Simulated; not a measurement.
Write the native input for the program that does the following.

```
Task                : relaxation of cell and atoms
Functional          : RPBE
Dispersion          : D3(BJ)
Potentials or basis : built-in PAW
Cutoff              : 420 eV (not typed: the program's choice for these potentials)
k mesh              : 9 × 9 × 7
Occupations         : fermi-dirac, width 0.05 eV
Spin                : no spin polarisation
```

The system is TiO.

```xyz
2
Lattice="3.0094 0.0000 0.0000 0.0000 3.0094 0.0000 0.0000 0.0000 3.6804" Properties=species:S:1:pos:R:3 pbc="T T T"
Ti    0.0000    0.0000    0.0000
O     0.0000    0.0000    1.8402
```

The cell was built by a generator and needn't be a form met in nature.

The input as run:

input.yaml

```yaml
crystal:
  lattice:
    - [3.00939, 0.0, 0.0]
    - [0.0, 3.00939, 0.0]
    - [0.0, 0.0, 3.68042]
  atoms:
    - { symbol: Ti, position: [0.0, 0.0, 0.0] }
    - { symbol: O, position: [0.0, 0.0, 0.5] }
hamiltonian:
  xc: rpbe
  pseudopotentials: { kind: paw }
  dispersion: d3bj
kpoints:
  mp_grid: { grid: [9, 9, 7] }
scf:
  occupations: { method: fermi_dirac, width: 0.05 }
output:
  forces: true
  stress: true
  eigenvalues: true
relax:
  f_tol: 0.01
  max_steps: 40
  cell: { stress_tol: 0.05 }
```

Potentials or basis: built-in PAW.

Command:

```bash
$ dft run input.yaml --threads 2 --pin off --max-ram 5632MiB --backend cpu --events-out ev --progress --plain --runs-dir out
```

It gave:

| Quantity | Value |
| --- | --- |
| Relaxed volume | 13.51 Å³/atom |
| Relaxed cell | a = 2.725 Å, b = 2.725 Å, c = 3.637 Å, α = 90.00°, β = 90.00°, γ = 90.00° |
| Space group after relaxing (to 0.05 Å) | P4/mmm (No. 123) |
| Energy gained by relaxing | 136.4 meV/atom |
| Ionic steps | 8 |
| Pressure after relaxing | 0.0 GPa |
| Band gap on the k mesh | none (metal or under the smearing width) |

Caveat: the volume moved by over 15 %; the plane-wave basis is chosen anew once the cell has moved, so the energies of steps on either side of that aren't comparable; the pressure holds a Pulay correction of +0.4 GPa for the finite cutoff; semilocal functionals often make such compounds metallic where correlation or magnetic order opens a gap, which also shifts bond lengths; pairwise dispersion overbinds metals, which lowers pressure and volume; the PAW data sets come from PBE, with cores solved anew for the run's functional, which leaves a small shift of forces and pressure.

It took 8.7 s on 2 threads of Intel(R) Xeon(R) Processor @ 2.70GHz, with other jobs on the host, peak memory 0.36 GiB.
